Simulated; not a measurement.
Calculated 181Ta nuclear quadrupole resonance for Ta2O5 with one atom moved

Cell: a structure deposited in the COD, relaxed with PBE at fixed cell and then changed (atom 3 (Ta) moved by 0.15 Å).

```
CELL_PARAMETERS angstrom
3.67700 0.00000 0.00000
0.00000 6.21700 0.00000
0.00000 0.00000 7.79400
ATOMIC_POSITIONS crystal
Ta 0.50000 0.50000 0.50000
Ta 0.50000 0.50000 0.00000
Ta 0.03364 0.00891 0.50826
Ta 0.00000 0.00000 0.00000
O 0.99858 0.67797 0.50000
O 0.00142 0.32203 0.50000
O 0.00142 0.67797 0.00000
O 0.99858 0.32203 0.00000
O 0.50000 0.50000 0.75000
O 0.50000 0.50000 0.25000
O 0.50000 0.00000 0.50000
O 0.50000 0.00000 0.00000
O 0.00000 0.00000 0.75000
O 0.00000 0.00000 0.25000
```

Atom numbers follow the list; atoms alike are taken as one site, whose name carries the number of the first.

Method: Kohn–Sham DFT, PBE, plane waves and PAW (field gradients read without the response of the frozen cores, which leaves them typically 4 to 6 % off), scalar-relativistic, 420 eV cutoff, Γ-centred 6×4×3 k-points, Fermi–Dirac smearing 0.02 eV.

181Ta: I = 7/2, Q = 3170 mb (year-2017 value). Static lattice, zero field.

**Question.** Predict the zero-field 181Ta lines of each site.

**Answer.** For I = 7/2 and η = 0 the lines are |C_Q|/14 times 1, 2 and 3; η shifts the lowest up most. At large η the states mix, and weaker lines appear at sums of the main ones; lines under 5 % of the strongest are left out.

```tsv
site	atoms	V_zz (10²¹ V/m²)	C_Q (MHz)	η	line frequencies (MHz)
Ta1	1	64.0	4904	0.80	639.0, 797.1, 978.7, 1436
Ta2	2	63.9	4895	0.80	637.6, 792.1, 977.8, 1430
Ta3	3	-43.0	-3293	0.96	439.3, 609.4, 636.3
Ta4	4	-46.7	-3583	0.88	471.4, 624.6, 703.6
```

At this cell the PBE pressure is 9 GPa (principal stresses up to 17 GPa in size), so it isn't the equilibrium cell of PBE. Without spin–orbit coupling the gradients at and beside Ta can be off by some per cent, at some sites by more. With a gap of 0.3 eV on this mesh, the gradients can still move by some per cent as the k-mesh gets denser. With the atom moved the PBE pressure is 9 GPa. The atoms aren't relaxed after the move (largest force 4.5 eV/Å).

The run behind this (14 atoms in its input) took 52 s on one thread of Intel Xeon Platinum 8488C (Sapphire Rapids), with a peak memory of 0.64 GiB. Launch command: `dft run input.yaml --threads 1 --pin off --max-ram 3072MiB --backend cpu --events-out ev --progress --plain --runs-dir out`. The host was shared, and the program was a development build.
